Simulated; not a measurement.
# What DFT gives for La$_{2}$Cu$_{2}$Se$_{2}$O

```xyz
7
Lattice="4.1299 -0.0287 0.0952 -0.0287 4.1855 0.0465 0.2059 0.1006 9.0026" Properties=species:S:1:pos:R:3 pbc="T T T"
Cu    0.9863    3.2226    4.7572
Cu    3.2024    0.9575    4.6735
La    1.2148    1.2992    1.3725
La    3.3797    3.1757    7.8886
Se    1.0756    0.9377    5.6467
Se    3.2884    3.2876    3.1730
O     0.9597    3.1197    0.1107
```

Method: PBE, with U_eff = 6.7 eV on Cu d (all-electron-ortho-atomic projectors), no spin polarisation; PAW, plane waves to 420 eV, 4×4×2 (shifted by 0, 0.5, 0.5 steps) mesh, cold occupations (width 0.0199 eV), atoms fixed.

**Electronic structure.** The gap on the k mesh is 0.09 eV; the mesh may miss the band edges, so the true gap of this level can be smaller.
**Forces.** The largest is on Se5: 4.54 eV/Å, components (0.69, 2.64, 3.63). It makes 151° with the line to a nearest neighbour, Cu1 at 2.12 Å, pointing away from it.
**Stress.** The pressure is 2.6 GPa (compression positive), so with the atoms held at these fractions the cell would first expand; the forces are large, so a full relaxation may end otherwise. The principal stresses 1.4, 2.6, 3.8 GPa differ, so its shape would change too.
**Band edges.** Within 0.7 eV of the edges, the states project mainly on La d (65 %) and La s (16 %) below the gap and on La d (45 %) and La f (39 %) above it.

Origin: a cell with a point defect, so it need not be a known compound. Caveats: an odd or shifted mesh can miss the band edges, so this level's true gap may be smaller; atoms or cell far from equilibrium.

Run time: the run behind this (7 atoms in its input) took 20 s of wall time on one thread (processor not recorded). The program was a development build.
